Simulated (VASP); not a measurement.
The system is CeN.

```
Ce N
1.0
     0.00000    2.50550    2.50550
     2.50550    0.00000    2.50550
     2.50550    2.50550    0.00000
Ce N
1 1
Direct
  0.50000 0.50000 0.50000
  0.00000 0.00000 0.00000
```

The cell was built by a generator and isn't the measured one.

| Property | Result |
| --- | --- |
| Program | VASP 6.6.1 |
| Task | relaxation of cell and atoms |
| Functional | LDA |
| Potentials or basis | VASP PAW LDA potentials, release 64 (Ce, N) |
| Cutoff | 600 eV |
| k mesh | 7 × 7 × 7 |
| Occupations | fermi-dirac, width 0.05 eV |
| Spin | collinear spin, ferromagnetic start |
| Starting moments | [1.0, 0.0] μB |
| Hubbard terms | Ce f U = 6 eV |

At the start: pressure -3.6 GPa; volume 15.73 Å³/atom.

Question: How do energy, volume and symmetry change on relaxing?

Answer: Over 3 steps the energy falls by 3.5 meV/atom and the volume is 15.42 Å³/atom (-1.9 %); space group Fm-3m (No. 225, to 0.05 Å); moment 0.00 μB per cell.

The path:
```csv
step,energy change (eV),largest force (eV/Å),pressure (GPa),volume (Å³)
1,0.0000,0.0000,-3.61,31.46
2,0.0122,0.0000,6.58,29.87
3,-0.0071,0.0000,-0.04,30.85
```

Final structure:
```cif
data_structure
_symmetry_space_group_name_H-M 'P 1'
_symmetry_Int_Tables_number 1
_cell_length_a 3.5202
_cell_length_b 3.5202
_cell_length_c 3.5202
_cell_angle_alpha 60.000
_cell_angle_beta 60.000
_cell_angle_gamma 60.000
_cell_volume 30.85
loop_
_atom_site_label
_atom_site_type_symbol
_atom_site_fract_x
_atom_site_fract_y
_atom_site_fract_z
_atom_site_occupancy
Ce1 Ce 0.50000 0.50000 0.50000 1
N1 N 0.00000 0.00000 0.00000 1
```

Caveat: the magnetic or orbital state may not be the lowest.

Timing: the LDA+U cell relaxation behind this (2 atoms in its input) took 54 s (wall time) on one MPI rank of Intel Xeon 6975P-C (Granite Rapids). Launch command: `mpirun -np 1 vasp_std > vasp.out`. The host was shared, so the time is rough.
